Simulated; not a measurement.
Start of a relaxation of Hf2SiO4:

```yaml
crystal:
  lattice:
    - [5.61109, -1.60758, 0.00000]
    - [5.61109, 1.60758, 0.00000]
    - [-2.69458, 0.00000, 4.92133]
  atoms:
    - { symbol: Hf, position: [0.74044, 0.74044, 0.72308] }
    - { symbol: Hf, position: [0.25956, 0.25956, 0.27692] }
    - { symbol: Si, position: [0.00000, 0.00000, 0.00000] }
    - { symbol: O, position: [0.87963, 0.87963, 0.54870] }
    - { symbol: O, position: [0.12037, 0.12037, 0.45130] }
    - { symbol: O, position: [0.63131, 0.63131, 0.97057] }
    - { symbol: O, position: [0.36869, 0.36869, 0.02943] }
```

Level of theory: DFT PBE, scalar-relativistic, plane waves, PAW. Cutoff 420 eV, Gaussian smearing, Γ-centred meshes. Cell and atoms relax first on a coarse mesh, the cell is then made exact in the group found at 0.06 to 0.08 Å, and last on a converged mesh; the steps can't lower the symmetry of their start. No spin polarisation.

A guess keeps its type if space group and coordination stay and the shape of the cell changes little (axis ratios within about 15 %, angles within 6°); the volume may change.

Q: Will the relaxed cell still be of the starting type?

A: It doesn't keep its type. The symmetry stays C2/m (No. 12). The volume per atom grows by 20.9 %, from 12.7 to 15.3 Å³. The shortest distance goes from 2.18 Å (Hf–O) to 2.05 Å (Hf–O). Counting neighbours within 15 % of an atom's shortest distance, the start has Hf 6, O 4/5, Si 6 and the end Hf 4, O 3/5, Si 6. In detail, at the end Hf is surrounded by 4 O at 2.05–2.17 Å, 2 O at 2.36 Å and 1 Si at 2.66 Å; Si has 4 O at 2.36 Å and 2 Hf at 2.66 Å; O on its first site has 3 Hf at 2.05–2.17 Å; 1 more site not described.

```
CELL_PARAMETERS angstrom
5.49355 -1.68896 0.00000
5.49355 1.68896 0.00000
-1.30034 0.00000 5.78243
ATOMIC_POSITIONS crystal
Hf 0.76747 0.76747 0.74892
Hf 0.23253 0.23253 0.25108
Si 0.00000 0.00000 0.00000
O 0.81409 0.81409 0.41194
O 0.18591 0.18591 0.58806
O 0.64797 0.64797 0.98481
O 0.35203 0.35203 0.01519
```

The last run used an 8×8×6 mesh (in the run's order of axes) for its 7-atom cell and Gaussian smearing of 0.02 eV. Spin–orbit coupling, which can matter for Hf, is left out. Symmetry constrained the relaxation, so the result can be a saddle point. Another cell of the same search, in P-3m1, lies 125 meV/atom lower, so this cell isn't the stable form at this level.

In counts of neighbours, a slash parts the counts of unlike sites.

Run times: 4 of the runs behind this (inputs of 7 atoms; 1 unconverged or failed) lasted 2 to 4.8 min of wall time each, on one thread of Intel Xeon at 2.5 GHz (Skylake/Cascade Lake). Launch command: `dft run input.yaml --threads 1 --pin off --max-ram 2560MiB --backend cpu --events-out ev --progress --plain --runs-dir out`. The hosts were shared, so the times are rough. The program was a development build.
